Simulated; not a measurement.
input.yaml

```yaml
crystal:
  lattice:
    - [3.6070209536, 0.0, 0.0]
    - [-1.8035104768, 3.1237717778, 0.0]
    - [0.0, 0.0, 11.7805304344]
  atoms:
    - { symbol: Na, position: [0.0, 0.0, 0.0] }
    - { symbol: Na, position: [0.0, 0.0, 0.5] }
    - { symbol: Na, position: [0.3333333333, 0.6666666667, 0.25] }
    - { symbol: Na, position: [0.6666666667, 0.3333333333, 0.75] }
hamiltonian:
  xc: r2scan
  pseudopotentials:
    kind: paw
    paw:
      Na: "pseudopotentials/Na.paw"
basis:
  ecutwfc: 500
  fft_grid_basis: typed
kpoints:
  mp_grid: { grid: [11, 11, 3], shift: [0, 0, 0] }
magnetization:
  spin_polarized: false
scf:
  occupations: { method: fermi_dirac, width: 0.1 }
  lower_state_search: "off"
output:
  stress: true
```

and its output:

```
Engine: dft, x86_64-unknown-linux-gnu
Pseudopotentials: kind: paw
Pseudopotential: Na, paw, valence charge 9, recommended cutoff 500 eV (meta_gga) 
Functional definition: r2SCAN
  parameter k0 = 0.174
  parameter k1 = 0.065
  parameter a1 = 4.9479
  exchange = r2scan_x(k0 = k0, k1 = k1, a1 = a1)
  correlation = r2scan_c
Crystal: 4 atoms, lattice volume = 132.737 Å³
Basis set: ecut = 500 eV, 3415 PW (Γ), exchange–correlation on 108×108×360 points (64 copies of the dense FFT grid, shifted against one another)
Bands: 22, of which v1, the nominal top of the filled ones, is band 18 counted from 1 (17 counted from 0)
Symmetry: 24 space group operations
Space group: P63/mmc (ITA 194), of the structure as read, at distance tolerance 5.1e-5 Å
k-points: 32 of 363
Non-local potential: Na, projectors of the file, l = 0: 3, l = 1: 2, l = 2: 1
PAW form: soft (Blöchl's): semilocal exchange-correlation on the pseudo side does not see the compensation charge
PAW frozen core: Na, regenerated for the run's functional (the file was generated under x = pbe(κ = 0.804, μ = 0.2195149727645171), c = pbe(β = 0.06672455060314922))
PAW one-centre angular grid: Na, 302 points (default); XC on 339 of its mesh's 2595 points in the sphere
Initial density: superposition of atomic densities (neutral atoms: chi_scale 0, normalization atom), corrected by the library's trained network
Initial wavefunctions: pseudopotential atomic-orbital guess
Functional: x = r2scan, c = r2scan; τ floored in thin density (d = 2e-4 eV/Å³)
SCF iter   1: F=-5954.397172 eV  HF=-5954.428499 eV  |F-HF|=3.13e-2  |Δ(HF+E_count)|=         —  Δρ=7.56e-3  dr2=3.35e-2  dr2_τ=5.35e-4  ethr=1.77e-3  ⟨swp⟩=4.4  Hψ=2811  notcnv=0
SCF iter   2: F=-5954.413311 eV  HF=-5954.414018 eV  |F-HF|=7.07e-4  |Δ(HF+E_count)|=   1.45e-2  Δρ=2.57e-3  dr2=4.47e-3  dr2_τ=1.22e-3  ethr=9.32e-5  ⟨swp⟩=2.0  Hψ=1789  notcnv=0
SCF iter   3: F=-5954.414830 eV  HF=-5954.414458 eV  |F-HF|=3.72e-4  |Δ(HF+E_count)|=   4.40e-4  Δρ=6.30e-4  dr2=2.83e-4  dr2_τ=6.66e-5  ethr=1.24e-5  ⟨swp⟩=2.0  Hψ=1414  notcnv=0
SCF iter   4: F=-5954.414861 eV  HF=-5954.414857 eV  |F-HF|=3.93e-6  |Δ(HF+E_count)|=   3.99e-4  Δρ=6.85e-5  dr2=8.24e-6  dr2_τ=4.77e-7  ethr=7.86e-7  ⟨swp⟩=1.9  Hψ=912  notcnv=0
SCF iter   5: F=-5954.414867 eV  HF=-5954.414868 eV  |F-HF|=5.50e-7  |Δ(HF+E_count)|=   1.10e-5  Δρ=2.41e-5  dr2=1.27e-6  dr2_τ=7.99e-9  ethr=2.29e-8  ⟨swp⟩=2.8  Hψ=1252  notcnv=0
SCF iter   6: F=-5954.414868 eV  HF=-5954.414868 eV  |F-HF|=2.61e-8  |Δ(HF+E_count)|=   3.59e-7  Δρ=5.59e-6  dr2=3.04e-8  dr2_τ=2.75e-9  ethr=2.78e-10  ⟨swp⟩=2.4  Hψ=2849  notcnv=0
SCF 1 converged in 6 iterations: F = -5954.414868 eV  dr2 = 3.04e-8
SCF converged after 6 iterations
Free energy (F): -5954.414868 eV
Harris-Foulkes:  -5954.414868 eV  (|F-HF|=2.61e-8)
Internal energy: -5954.349872 eV  (E = F + TS)
E sigma→0 (E₀):  -5954.382370 eV
Entropy (-TS):   -0.064996 eV (-16.249 meV/atom)
Fermi energy:    2.278799 eV
--- Per-component energies (eV) ---
  E_band       = -988.219980
  E_kinetic    = 481.701688
  E_local      = -5651.763951  (includes V_loc(G=0)·N_el)
  E_nonlocal   = 463.983177
  E_hartree    = 2063.084189
  E_xc         = -143.686585
  E_vxc        = -215.975665  (∫ρ·V_xc dr)
  E_paw        = -1070.940827  (= ΣΔE_a)
  E_vpaw       = -211.572582  (= ΣTr[D̂ρ^β])
  E_aug_tail   = -0.000002  (compensation charges beyond the density's cutoff)
  E_vtau       = 19.236224  (kinetic-family band-sum trace: ∫τ·v_τ [+ j·A + Jᵃ·Aᵃ] dr)
  E_ewald      = -2096.622492
  E_core_change = -0.105069  (= ΣΔE_core)
  E_smearing   = -0.064996  (= −TS)
  E_closure    = -0.000000  (closes the sum)
  Σ components = -5954.414868   (vs F -5954.414868, Δ=0.00e0)
--- Stress (GPa, compression-positive) ---
        1.192118       0.000000       0.000000
       -0.000000       1.192118       0.000000
        0.000000       0.000000       1.423495
  P = ⅓ Tr σ = 1.2692 GPa (12.692 kbar)
```

Launched by

```sh
dft run input.yaml --threads 1 --pin off --max-ram 3584MiB --backend cpu --events-out ev --progress --plain --runs-dir out
```

On 1 thread of Intel(R) Xeon(R) Platinum 8259CL CPU @ 2.50GHz (Skylake/Cascade Lake) (shared host) this took about 17 s of wall time and 17 s of CPU time.
